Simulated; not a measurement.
**Relaxation of MoN**

Aim: in MoN, a borrowed structure type, volume estimated, relax cell and atoms, then read levels, charges and fields where it ends.

Computed, not measured: unnamed code, DFT, PBE, no spin polarisation, plane waves, PAW.

### 1 The structure

Symmetry: Fm-3m, No. 225, cubic system. The conventional cell has a = 4.088 Å, b = 4.088 Å, c = 4.088 Å, α = 90.00°, β = 90.00°, γ = 90.00°. N (site symmetry m-3m) has 6 Mo at 2.04 Å as nearest neighbours. Mo (site symmetry m-3m) has 6 N at 2.04 Å as nearest neighbours.

Coordinates:

```xyz
8
Lattice="4.0878 0.0000 0.0000 0.0000 4.0878 0.0000 0.0000 0.0000 4.0878" Properties=species:S:1:pos:R:3 pbc="T T T"
N     2.0439    0.0000    0.0000
N     0.0000    0.0000    2.0439
N     0.0000    2.0439    0.0000
N     2.0439    2.0439    2.0439
Mo    0.0000    0.0000    0.0000
Mo    0.0000    2.0439    2.0439
Mo    2.0439    2.0439    0.0000
Mo    2.0439    0.0000    2.0439
```

The first density is read from a saved solution for the starting cell.

### 2 Relaxing

File input.yaml:

```yaml
crystal:
  lattice:
    - [4.087792, 0.0, 0.0]
    - [0.0, 4.087792, 0.0]
    - [0.0, 0.0, 4.087792]
  atoms:
    - { symbol: "N", position: [0.5, 0.0, 0.0] }
    - { symbol: "N", position: [0.0, 0.0, 0.5] }
    - { symbol: "N", position: [0.0, 0.5, 0.0] }
    - { symbol: "N", position: [0.5, 0.5, 0.5] }
    - { symbol: Mo, position: [0.0, 0.0, 0.0] }
    - { symbol: Mo, position: [0.0, 0.5, 0.5] }
    - { symbol: Mo, position: [0.5, 0.5, 0.0] }
    - { symbol: Mo, position: [0.5, 0.0, 0.5] }
  symmetry: { tolerance: 0.0003 }
kpoints:
  mp_grid: { grid: [8, 8, 8], shift: [0, 0, 0] }
magnetization:
  spin_polarized: false
scf:
  occupations: { method: fermi_dirac, width: 0.0168 }
  lower_state_search: "off"
hamiltonian:
  pseudopotentials: { kind: paw }
  xc: pbe
basis:
  ecutwfc: 420
  fft_grid_basis: typed
relax:
  max_steps: 40
  cell: { p_target: 0.0 }
output:
  forces: true
  stress: true
  eigenvalues: true
  bader: true
  populations: true
  elf: true
  write_potential: true
  volumetric_format: npy
  dos:
    e_range: [-12, 8]
    de: 0.05
    projected: { site_lists: { Mo: [Mo], "N": ["N"] } }
  write_density: true
checkpoint:
  read: saved_state
```

The run is started by

```bash
$ dft run input.yaml --threads 2 --pin off --max-ram 3584MiB --backend cpu --events-out ev --progress --plain --runs-dir out
```

The log of the run, shortened:

```text
Warning: checkpoint.read: basis.xc_grid differs: saved 1, current 2 (points along each axis for each point of the dense box; where the key is left out runs that use forces, runs that use the stress, dielectric runs by a finite field, finite-displacement phonons, runs of [...]
Warning: RAYON_NUM_THREADS=2 ignored (pool sized by the plan → 2); use --threads N
[...]
Pseudopotentials: kind: paw
Pseudopotential: N, paw, valence charge 5, recommended cutoff 420 eV (normal), N.paw
Pseudopotential: Mo, paw, valence charge 14, recommended cutoff 420 eV (normal), Mo.paw
Functional definition: PBE
[...]
Crystal: 8 atoms, lattice volume = 68.307 Å³
Basis set: ecut = 420 eV, 1357 PW (Γ), exchange–correlation on 60×60×60 points (8 copies of the dense FFT grid, shifted against one another)
Bands: 46, of which v1, the nominal top of the filled ones, is band 38 counted from 1 (37 counted from 0)
Symmetry: 192 space group operations
Space group: Fm-3m (ITA 225), of the structure as read, at distance tolerance 1.2e-3 Å
k-points: 35 of 512
[...]
SCF iter   1: F=—  HF=-21357.214978 eV  |F-HF|=—  |Δ(HF+E_count)|=         —  Δρ=1.61e-3  dr2=1.11e-3  ethr=2.18e-6  ⟨swp⟩=2.6  Hψ=9683  notcnv=0
[...]
relax step   1: F+E_penalty+E_count = -21357.21584492 eV  Δ(F+E_penalty+E_count) = +0.000e0 eV  max|allowed force component| = 5.072e-30 eV/Å  Δτ_max = 0.0000 Å  P = +85.665 GPa  Ω = 68.307 Å³  (6 SCF iters, dr2 threshold 1.00e-7 eV, accepted)
[...]
relax step   4: F+E_penalty+E_count = -21360.12633321 eV  Δ(F+E_penalty+E_count) = -2.679e-3 eV  max|allowed force component| = 5.452e-30 eV/Å  Δτ_max = 0.0000 Å  P = -0.032 GPa  Ω = 81.143 Å³  energy of the carried Pulay correction = -3.938e-2 eV  (6 SCF iters, dr2 threshold 8.00e-7 eV, accepted)
[...]
relax step   5: F+E_penalty+E_count = -21360.21502463 eV  Δ(F+E_penalty+E_count) = -8.869e-2 eV  max|allowed force component| = 8.427e-30 eV/Å  Δτ_max = 0.0000 Å  P = +1.356 GPa  Ω = 81.143 Å³  stress off target by 1.36e0 GPa  SCF on the basis re-selected at this cell (its energy is not [...]
```

### 3 More of the same log: semilocal partner

Output, continued:

```text
basis re-selected at this cell: Δ(F+E_penalty+E_count) = -8.869e-2 eV, ΔP = +1.389 GPa vs the last step (what re-selecting the basis moved, of the pressure what is left beyond the Pulay correction that the steps carried, after the strain that the cell walked since its last selection, with what the two solves' SCF thresholds leave and, on support functions, any second-order correction that the steps lacked; it is no measure of the basis error at this ecutwfc). This SCF's stress stands 1.36e0 GPa from its target on what of the cell is left free (relax.cell.stress_tol is 5.00e-2 GPa) and its largest allowed force component is 8.43e-30 eV/Å (relax.f_tol is 1.00e-2 eV/Å): not within both, so this SCF does not close the relaxation
Crystal: 8 atoms, lattice volume = 81.458 Å³
iter 1 solved again at ethr=1.49e-6 eV; its pass at ethr=3.10e-3 eV (dr2=1.13e-3 eV) is discarded
SCF iter   1: F=—  HF=-21360.214672 eV  |F-HF|=—  |Δ(HF+E_count)|=         —  Δρ=1.00e-3  dr2=9.24e-4  ethr=1.49e-6  ⟨swp⟩=2.2  Hψ=6767  notcnv=0
preconditioner: auto → Resta (q_TF=auto, 2.697 Å⁻¹)  ε∞=12.2  [insulator: Δε(μ)=0.049 eV  Ē_g=8.151 eV  σ=0.017 eV  W_gap=0.60  n_scr=26 (ndim 8)  ℏωp=27.3 eV  f_vac=0.000  D(μ)=5.94/eV (n_scr^D=80)  ε∞_Penn≈12.2]
SCF iter   2: F=—  HF=-21360.214500 eV  |F-HF|=—  |Δ(HF+E_count)|=   1.72e-4  Δρ=3.51e-4  dr2=1.20e-4  ethr=1.22e-6  ⟨swp⟩=2.1  Hψ=1927  notcnv=0
SCF iter   3: F=—  HF=-21360.215488 eV  |F-HF|=—  |Δ(HF+E_count)|=   9.88e-4  Δρ=7.27e-5  dr2=1.81e-6  ethr=1.58e-7  ⟨swp⟩=2.0  Hψ=2263  notcnv=0
iter 4 did not close the SCF: its close was put off for the readings that it lacked (scf_convergence_deferred on its scf_iter line)
SCF iter   4: F=-21360.215488 eV  HF=-21360.215488 eV  |F-HF|=7.24e-8  |Δ(HF+E_count)|=   1.07e-7  Δρ=1.11e-5  dr2=1.13e-7  ethr=2.38e-9  ⟨swp⟩=2.1  Hψ=2344  notcnv=0
iter 5 did not close the SCF: its close was put off for the readings that it lacked (scf_convergence_deferred on its scf_iter line)
SCF iter   5: F=-21360.215488 eV  HF=-21360.215488 eV  |F-HF|=6.44e-10  |Δ(HF+E_count)|=   6.35e-9  Δρ=2.10e-6  dr2=1.64e-9  ethr=1.49e-10  ⟨swp⟩=2.0  Hψ=2312  notcnv=0
SCF iter   6: F=-21360.215488 eV  HF=-21360.215488 eV  |F-HF|=7.28e-12  |Δ(HF+E_count)|=   1.10e-9  Δρ=2.74e-7  dr2=4.75e-11  ethr=2.15e-12  ⟨swp⟩=5.0  Hψ=8350  notcnv=0
SCF 6 converged in 6 iterations: F = -21360.215488 eV  dr2 = 4.75e-11
relax step   6: F+E_penalty+E_count = -21360.21548805 eV  Δ(F+E_penalty+E_count) = -4.634e-4 eV  max|allowed force component| = 6.290e-30 eV/Å  Δτ_max = 0.0000 Å  P = +0.070 GPa  Ω = 81.458 Å³  energy of the carried Pulay correction = -9.348e-4 eV  (6 SCF iters, dr2 threshold 8.00e-7 eV, accepted)
Crystal: 8 atoms, lattice volume = 81.475 Å³
iter 1 solved again at ethr=7.20e-9 eV; its pass at ethr=3.10e-3 eV (dr2=5.47e-6 eV) is discarded
SCF iter   1: F=—  HF=-21360.214431 eV  |F-HF|=—  |Δ(HF+E_count)|=         —  Δρ=6.95e-5  dr2=4.32e-6  ethr=7.20e-9  ⟨swp⟩=2.6  Hψ=6846  notcnv=0
preconditioner: auto → Resta (q_TF=auto, 2.697 Å⁻¹)  ε∞=12.2  [insulator: Δε(μ)=0.048 eV  Ē_g=8.155 eV  σ=0.017 eV  W_gap=0.60  n_scr=26 (ndim 8)  ℏωp=27.3 eV  f_vac=0.000  D(μ)=5.96/eV (n_scr^D=80)  ε∞_Penn≈12.2]
SCF iter   2: F=—  HF=-21360.215440 eV  |F-HF|=—  |Δ(HF+E_count)|=   1.01e-3  Δρ=1.22e-5  dr2=1.27e-7  ethr=5.68e-9  ⟨swp⟩=2.1  Hψ=2815  notcnv=0
iter 3 did not close the SCF: its close was put off for the readings that it lacked (scf_convergence_deferred on its scf_iter line)
SCF iter   3: F=-21360.215440 eV  HF=-21360.215440 eV  |F-HF|=4.11e-9  |Δ(HF+E_count)|=   2.06e-8  Δρ=4.88e-6  dr2=1.21e-8  ethr=1.67e-10  ⟨swp⟩=2.1  Hψ=2027  notcnv=0
iter 4 did not close the SCF: its close was put off for the readings that it lacked (scf_convergence_deferred on its scf_iter line)
SCF iter   4: F=-21360.215440 eV  HF=-21360.215440 eV  |F-HF|=0.00e0  |Δ(HF+E_count)|=   1.02e-9  Δρ=8.21e-7  dr2=2.19e-10  ethr=1.59e-11  ⟨swp⟩=2.1  Hψ=2174  notcnv=0
iter 5 did not close the SCF: its close was put off for the readings that it lacked (scf_convergence_deferred on its scf_iter line)
SCF iter   5: F=-21360.215440 eV  HF=-21360.215440 eV  |F-HF|=1.46e-11  |Δ(HF+E_count)|=  5.82e-11  Δρ=3.21e-7  dr2=3.11e-11  ethr=1.00e-12  ⟨swp⟩=1.0  Hψ=1613  notcnv=0
SCF iter   6: F=-21360.215440 eV  HF=-21360.215440 eV  |F-HF|=7.28e-12  |Δ(HF+E_count)|=  2.18e-11  Δρ=8.32e-8  dr2=3.35e-12  ethr=1.00e-12  ⟨swp⟩=4.1  Hψ=6591  notcnv=0
SCF 7 converged in 6 iterations: F = -21360.215440 eV  dr2 = 3.35e-12
relax step   7: F+E_penalty+E_count = -21360.21543994 eV  Δ(F+E_penalty+E_count) = +4.810e-5 eV  max|allowed force component| = 1.701e-28 eV/Å  Δτ_max = 0.0000 Å  P = +0.000 GPa  Ω = 81.475 Å³  energy of the carried Pulay correction = -9.867e-4 eV  (6 SCF iters, accepted)
iter 1 solved again at ethr=2.72e-8 eV; its pass at ethr=3.10e-3 eV (dr2=2.07e-5 eV) is discarded
SCF iter   1: F=—  HF=-21360.215381 eV  |F-HF|=—  |Δ(HF+E_count)|=         —  Δρ=2.49e-5  dr2=1.56e-7  ethr=2.72e-8  ⟨swp⟩=3.9  Hψ=10509  notcnv=0
preconditioner: auto → Resta (q_TF=auto, 2.697 Å⁻¹)  ε∞=12.2  [insulator: Δε(μ)=0.048 eV  Ē_g=8.155 eV  σ=0.017 eV  W_gap=0.60  n_scr=26 (ndim 8)  ℏωp=27.3 eV  f_vac=0.000  D(μ)=5.97/eV (n_scr^D=80)  ε∞_Penn≈12.2]
SCF iter   2: F=—  HF=-21360.216388 eV  |F-HF|=—  |Δ(HF+E_count)|=   1.01e-3  Δρ=1.74e-5  dr2=1.01e-7  ethr=2.05e-10  ⟨swp⟩=3.0  Hψ=3361  notcnv=0
SCF iter   3: F=—  HF=-21360.216388 eV  |F-HF|=—  |Δ(HF+E_count)|=   1.75e-8  Δρ=9.48e-6  dr2=2.06e-8  ethr=1.32e-10  ⟨swp⟩=2.1  Hψ=1905  notcnv=0
SCF iter   4: F=—  HF=-21360.216388 eV  |F-HF|=—  |Δ(HF+E_count)|=   1.86e-8  Δρ=1.11e-6  dr2=3.05e-10  ethr=2.71e-11  ⟨swp⟩=2.0  Hψ=2356  notcnv=0
iter 5 did not close the SCF: its close was put off for the readings that it lacked (scf_convergence_deferred on its scf_iter line)
SCF iter   5: F=-21360.216388 eV  HF=-21360.216388 eV  |F-HF|=0.00e0  |Δ(HF+E_count)|=  2.33e-10  Δρ=7.28e-8  dr2=1.31e-12  ethr=1.00e-12  ⟨swp⟩=2.1  Hψ=1870  notcnv=0
SCF iter   6: F=-21360.216388 eV  HF=-21360.216388 eV  |F-HF|=7.28e-12  |Δ(HF+E_count)|=    0.00e0  Δρ=1.23e-8  dr2=1.12e-13  ethr=1.00e-12  ⟨swp⟩=3.7  Hψ=6045  notcnv=0
SCF 8 converged in 6 iterations: F = -21360.216388 eV  dr2 = 1.12e-13
relax step   8: F+E_penalty+E_count = -21360.21638846 eV  Δ(F+E_penalty+E_count) = -9.485e-4 eV  max|allowed force component| = 1.748e-28 eV/Å  Δτ_max = 0.0000 Å  P = +0.003 GPa  Ω = 81.475 Å³  stress off target by 3.36e-3 GPa  SCF on the basis re-selected at this cell (its energy is not comparable with the rows above)  (6 SCF iters)
basis re-selected at this cell: Δ(F+E_penalty+E_count) = -9.485e-4 eV, ΔP = +0.003 GPa vs the last step (what re-selecting the basis moved, of the pressure what is left beyond the Pulay correction that the steps carried, after the strain that the cell walked since its last selection, with what the two solves' SCF thresholds leave and, on support functions, any second-order correction that the steps lacked; it is no measure of the basis error at this ecutwfc). This SCF's stress stands 3.36e-3 GPa from its target on what of the cell is left free (relax.cell.stress_tol is 5.00e-2 GPa) and its largest allowed force component is 1.75e-28 eV/Å (relax.f_tol is 1.00e-2 eV/Å): within both
SCF converged after 6 iterations
Free energy (F): -21360.216388 eV
Harris-Foulkes:  -21360.216388 eV  (|F-HF|=7.28e-12)
Internal energy: -21360.210775 eV  (E = F + TS)
E sigma→0 (E₀):  -21360.213582 eV
Entropy (-TS):   -0.005613 eV (-0.702 meV/atom)
Fermi energy:    21.190224 eV
--- Per-component energies (eV) ---
  E_band       = -77.449417
  E_kinetic    = 2295.283767
  E_local      = -3499.282704  (includes V_loc(G=0)·N_el)
  E_nonlocal   = 753.943383
  E_hartree    = 1123.655575
  E_xc         = -975.755241
  E_vxc        = -1224.083152  (∫ρ·V_xc dr)
  E_paw        = -13313.359877  (= ΣΔE_a)
  E_vpaw       = -650.622300  (= ΣTr[D̂ρ^β])
  E_aug_tail   = 0.000425  (compensation charges beyond the density's cutoff)
  E_ewald      = -7744.696104
  E_smearing   = -0.005613  (= −TS)
  E_closure    = 0.000000  (closes the sum)
  Σ components = -21360.216388   (vs F -21360.216388, Δ=0.00e0)
--- Forces (eV/Å), atoms counted from 1 ---
  atom   1  N      0.00000000    -0.00000000     0.00000000
  atom   2  N     -0.00000000     0.00000000     0.00000000
  atom   3  N     -0.00000000    -0.00000000     0.00000000
  atom   4  N      0.00000000     0.00000000     0.00000000
  atom   5  Mo    -0.00000000    -0.00000000     0.00000000
  atom   6  Mo    -0.00000000    -0.00000000     0.00000000
  atom   7  Mo     0.00000000     0.00000000     0.00000000
  atom   8  Mo     0.00000000     0.00000000     0.00000000
  max |Σ_I F_I| component: 2.23e-28 eV/Å
--- Stress (GPa, compression-positive) ---
        0.003358       0.000000       0.000000
        0.000000       0.003358      -0.000000
       -0.000000      -0.000000       0.003358
  P = ⅓ Tr σ = 0.0034 GPa (0.034 kbar)
--- Band table (eV; the first three rows and the last of 35) ---
  k-point 0: bands = ["-41.2565", "-41.1311", "-41.1311", "-41.1311", "-15.6797", "-15.6797", "-15.6797", "-15.2876", "-15.2876", "-15.2876", "-15.2876", "-15.2876", "-15.2876", "-15.0352", "-15.0352", "-15.0352", "3.1888", "4.0867", "4.0867", "4.0867", "14.9017", "14.9017", "14.9017", "15.6393", "15.6393", "15.6393", "16.9727", "16.9727", "16.9727", "16.9727", "16.9727", "16.9727", "17.8264", "17.8264", "17.8264", "18.3843", "18.3843", "18.3843", "19.9752", "19.9752", "21.5063", "21.5063", "21.5063", "22.6050", "22.6050", "22.6050"]
  k-point 1: bands = ["-41.2517", "-41.1359", "-41.1311", "-41.1311", "-15.6652", "-15.6652", "-15.6589", "-15.3030", "-15.3030", "-15.2908", "-15.2908", "-15.2781", "-15.2781", "-15.0639", "-15.0449", "-15.0449", "3.2947", "4.1376", "4.1653", "4.1653", "14.6207", "14.8648", "14.8648", "15.3798", "15.3798", "15.7189", "16.4131", "16.4131", "16.7817", "16.9108", "16.9108", "17.3848", "17.3848", "17.4199", "17.4199", "18.2400", "18.9888", "18.9888", "20.0259", "20.9519", "21.4387", "21.9970", "21.9970", "22.4928", "22.4928", "22.6059"]
  k-point 2: bands = ["-41.2382", "-41.1495", "-41.1310", "-41.1310", "-15.6235", "-15.6235", "-15.5981", "-15.3463", "-15.3463", "-15.2982", "-15.2982", "-15.2510", "-15.2510", "-15.1435", "-15.0725", "-15.0725", "3.5777", "4.2509", "4.3650", "4.3650", "14.0124", "14.7761", "14.7761", "15.0100", "15.0100", "15.2980", "15.3564", "15.3564", "15.9527", "16.7645", "16.7645", "16.9297", "16.9297", "17.8562", "18.3318", "18.3318", "19.9044", "19.9044", "20.1731", "21.2509", "22.1167", "22.1167", "22.1561", "22.5499", "22.5499", "22.6081"]
  k-point 34: bands = ["-41.1619", "-41.1619", "-41.1619", "-41.1619", "-15.7941", "-15.7941", "-15.7941", "-15.7941", "-15.1074", "-15.1074", "-15.1074", "-15.1074", "-15.1074", "-15.1074", "-15.1074", "-15.1074", "5.7213", "5.7213", "5.7213", "5.7213", "11.6498", "11.6498", "11.6498", "11.6498", "13.7522", "13.7522", "13.7522", "13.7522", "13.7522", "13.7522", "13.7522", "13.7522", "21.5040", "21.5040", "21.5040", "21.5040", "21.5040", "21.5040", "21.5040", "21.5040", "22.3721", "22.3721", "22.3721", "22.3721", "25.7811", "25.7811"]
--- Relaxed structure (6 steps of the walk, 6 accepted, 2 SCFs on fresh bases) ---
  F+E_penalty+E_count = -21360.21638846 eV   max|allowed force component| = 1.748e-28 eV/Å   (the final SCF, on the basis selected at the relaxed cell)
  cell:  # Å, volume = 81.4748 Å³
    - [4.3351870823055885, 1.027588949624424e-32, 7.977562941516502e-33]
    - [9.762308177740978e-33, 4.3351870823055885, 1.2154925052662671e-33]
    - [7.977562941516502e-33, 1.3438878348920829e-33, 4.3351870823055885]
  atoms:
    - { symbol: N, position: [0.49999999999999994, -3.546600134873075e-38, 1.5815919525218066e-38] }
    - { symbol: N, position: [-2.2717411677406655e-37, 6.422221867533901e-38, 0.49999999999999994] }
    - { symbol: N, position: [-4.313432597063641e-38, 0.49999999999999994, -1.8691541256572444e-38] }
    - { symbol: N, position: [0.49999999999999994, 0.49999999999999994, 0.49999999999999994] }
    - { symbol: Mo, position: [1.562421140646375e-37, -1.2461027507494224e-38, -1.8691541253294103e-38] }
    - { symbol: Mo, position: [6.422221866830429e-38, 0.49999999999999994, 0.49999999999999994] }
    - { symbol: Mo, position: [0.49999999999999994, 0.49999999999999994, -3.019402817593882e-38] }
    - { symbol: Mo, position: [0.49999999999999994, -1.5815919522859618e-37, 0.49999999999999994] }
--- Löwdin populations: 8 sites ---
  site symbol       q [e]
     0      N      5.6502
     1      N      5.6502
     2      N      5.6502
     3      N      5.6502
     4     Mo     13.2808
     5     Mo     13.2808
     6     Mo     13.2808
     7     Mo     13.2808
  spilling = 0.003628 (of n_electrons = 76.000000)
--- Bader charges: 8 sites ---
  site symbol  charge [e]  shift [e]
     0      N     -1.5452     0.0001
     1      N     -1.5452     0.0001
     2      N     -1.5452     0.0001
     3      N     -1.5452     0.0001
     4     Mo      1.5452     0.0001
     5     Mo      1.5452     0.0001
     6     Mo      1.5452     0.0001
     7     Mo      1.5452     0.0001
  estimated error of the sums over rays = 4.4e-4 e
```

It took 30 s on 2 threads of Intel Xeon 6975P-C (Granite Rapids), shared host; peak memory 0.51 GiB.

Step by step:

| step | energy from step 1 (eV/cell) | largest force component (eV/Å) | pressure (GPa) | volume (Å³) |
| --- | --- | --- | --- | --- |
| 1 | 0.0000 | 0.0000 | 85.67 | 68.31 |
| 2 | -2.8403 | 0.0000 | 10.78 | 78.79 |
| 3 | -2.9078 | 0.0000 | 2.45 | 80.57 |
| 4 | -2.9105 | 0.0000 | -0.03 | 81.14 |
| 5 | -2.9992 | 0.0000 | 1.36 | 81.14 |
| 6 | -2.9996 | 0.0000 | 0.07 | 81.46 |
| 7 | -2.9996 | 0.0000 | 0.00 | 81.47 |
| 8 | -3.0005 | 0.0000 | 0.00 | 81.47 |

Step 1 is the start. Steps 5, 8 repeat the geometry before on a plane-wave basis chosen anew for that cell, so the energy can jump there without any move; the table keeps such jumps.

| input's cell | before | after | change |
| --- | --- | --- | --- |
| a (Å) | 4.088 | 4.335 | +6.1 % |
| b (Å) | 4.088 | 4.335 | +6.1 % |
| c (Å) | 4.088 | 4.335 | +6.1 % |
| volume (Å³/atom) | 8.54 | 10.18 | +19.3 % |

### 4 Total and projected density of states

States per cell by energy window, from dos.tsv and pdos.tsv (tetrahedra; eV from the Fermi level):

| from | to | total | Mo d | N p |
| --- | --- | --- | --- | --- |
| -4.5 | -4.0 | 0.23 | 0.07 | 0.16 |
| -4.0 | -3.5 | 0.54 | 0.25 | 0.27 |
| -3.5 | -3.0 | 0.67 | 0.43 | 0.23 |
| -3.0 | -2.5 | 1.14 | 0.81 | 0.30 |
| -2.5 | -2.0 | 1.20 | 0.92 | 0.25 |
| -2.0 | -1.5 | 1.54 | 1.19 | 0.30 |
| -1.5 | -1.0 | 1.87 | 1.48 | 0.33 |
| -1.0 | -0.5 | 2.60 | 2.12 | 0.40 |
| -0.5 | 0.0 | 2.30 | 1.92 | 0.30 |
| 0.0 | 0.5 | 4.12 | 3.57 | 0.45 |
| 0.5 | 1.0 | 4.63 | 3.75 | 0.73 |

The bands computed are complete only to about 1.2 eV above the Fermi level.

### 5 How the electrons are shared

Gathered by element (positive charge: electrons given up): Löwdin charges also hold the electrons that the projection spills.

| element | atoms | Bader charge (e) | Bader volume (Å³) | Löwdin charge (e) |
| --- | --- | --- | --- | --- |
| N | 4 | -1.55 | 9.3 | -0.65 |
| Mo | 4 | +1.55 | 11.1 | +0.72 |

The Löwdin projection spills 0.4 % of the electrons and depends on the orbitals chosen; where it disagrees with Bader's partition, neither is an observable.

### 6 Fields in real space

Maps in the plane spanned by b and c at height 0.000 along a (axes of the input's cell), one cell: b runs left to right (13 points from zero), c bottom to top (13 points), 90° apart. These are the smooth PAW fields, not the true ones near the nuclei.

Valence density. Values in e/Å³, 13 rows by 13 columns:
```
6.32 5.40 2.13 0.56 0.64 1.63 3.08 3.08 1.63 0.64 0.56 2.13 5.40
2.84 2.13 0.82 0.35 0.39 0.74 1.24 1.24 0.74 0.39 0.35 0.82 2.13
0.67 0.56 0.35 0.25 0.27 0.41 0.57 0.57 0.41 0.27 0.25 0.35 0.56
0.81 0.64 0.39 0.27 0.35 0.71 1.22 1.22 0.71 0.35 0.27 0.39 0.64
2.29 1.63 0.74 0.41 0.71 2.62 4.65 4.65 2.62 0.71 0.41 0.74 1.63
3.59 3.08 1.24 0.57 1.22 4.65 6.57 6.57 4.65 1.22 0.57 1.24 3.08
3.59 3.08 1.24 0.57 1.22 4.65 6.57 6.57 4.65 1.22 0.57 1.24 3.08
2.29 1.63 0.74 0.41 0.71 2.62 4.65 4.65 2.62 0.71 0.41 0.74 1.63
0.81 0.64 0.39 0.27 0.35 0.71 1.22 1.22 0.71 0.35 0.27 0.39 0.64
0.67 0.56 0.35 0.25 0.27 0.41 0.57 0.57 0.41 0.27 0.25 0.35 0.56
2.84 2.13 0.82 0.35 0.39 0.74 1.24 1.24 0.74 0.39 0.35 0.82 2.13
6.32 5.40 2.13 0.56 0.64 1.63 3.08 3.08 1.63 0.64 0.56 2.13 5.40
6.30 6.32 2.84 0.67 0.81 2.29 3.59 3.59 2.29 0.81 0.67 2.84 6.32
```

ELF. Ten even steps from '0' (0.13) to '9' (0.80):
```
7960696696069
7630389983036
0000112211000
7631013310136
9981188881189
0692385583296
0692385583296
9981188881189
7631013310136
0000112211000
7630389983036
7960696696069
1770790097077
```

Atoms within 0.2 Å of the plane, in fractions of b and c: N at (0.00, 0.50), N at (0.50, 1.00), Mo at (1.00, 1.00), Mo at (0.50, 0.50).

(Part 1 of 2 ends here.)
